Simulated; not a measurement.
Theory: DFT PBE, scalar-relativistic, plane waves, PAW. All cells share a 420 eV cutoff and Γ-centred k meshes spaced at most about 0.3 Å⁻¹ (about 0.25 or finer for metals, 2π included). No spin polarisation in the final relaxations.

Each of these unrelaxed guesses is relaxed in cell and atoms within its symmetry. A guess keeps its type if space group and coordination stay and the shape of the cell changes little (axis ratios within about 15 %, angles within 6°); the volume may change.

1. C4N

```
C N
1.0
     2.02052   -1.42938    0.00000
     2.02052    1.42938    0.00000
    -1.04968    0.00000    3.07348
C N
4 1
Direct
  0.15750 0.15750 0.65500
  0.84250 0.84250 0.34500
  0.66370 0.66370 0.67500
  0.33630 0.33630 0.32500
  0.50000 0.50000 0.00000
```

2. Ba4Te3

```
Ba Te
1.0
     6.24715    0.00000    0.00000
     0.00000    6.24715    0.00000
     0.00000    0.00000    6.24715
Ba Te
4 3
Direct
  0.50000 0.50000 0.50000
  0.00000 0.50000 0.50000
  0.50000 0.00000 0.50000
  0.50000 0.50000 0.00000
  0.50000 0.00000 0.00000
  0.00000 0.50000 0.00000
  0.00000 0.00000 0.50000
```

Task: Which guesses survive the relaxation?

Result: Guess 2 keeps its type.

```json
{"guess": "1", "kept": "no", "start group": "C2/m", "end group": "C2/m", "V start (Å³/atom)": "3.6", "V end": "13.6", "b/a and c/a, end over start": "2.20, 0.91", "nearest neighbours start": "C 5, N 4", "nearest neighbours end": "C 2, N 2"}
{"guess": "2", "kept": "yes", "start group": "Pm-3m", "end group": "Pm-3m", "V start (Å³/atom)": "34.8", "V end": "49.2", "b/a and c/a, end over start": "1.00, 1.00", "nearest neighbours start": "Ba 6, Te 4", "nearest neighbours end": "Ba 6, Te 4"}
```

Neighbours count within 15 % of an atom's shortest distance; end groups are read at 0.02 Å (0.05 Å in metals).

Weakly bound directions are ill-defined at this level, which has no dispersion term (C4N C2/m). Spin–orbit coupling, which can matter for Te, is left out. In C4N C2/m an odd number of electrons in the primitive cell allows no gap without spin; a larger cell or a magnetic state could open one. A magnetic state wasn't ruled out in cells without spin, among them Ba4Te3 Pm-3m. Cells relaxed within their symmetry can be saddle points.

Time and hardware: of two of the runs behind this (PBE cell relaxation; inputs of 5 to 7 atoms), the shorter took 64 s of wall time and the longer 2.3 min, on one thread of AMD EPYC 9R45 (Zen 5) or Arm Neoverse V1. Launch command of the longer: `dft run input.yaml --threads 1 --pin off --max-ram 2560MiB --backend cpu --events-out ev --progress --plain --runs-dir out`. The hosts were shared with other jobs. The program was a development build.
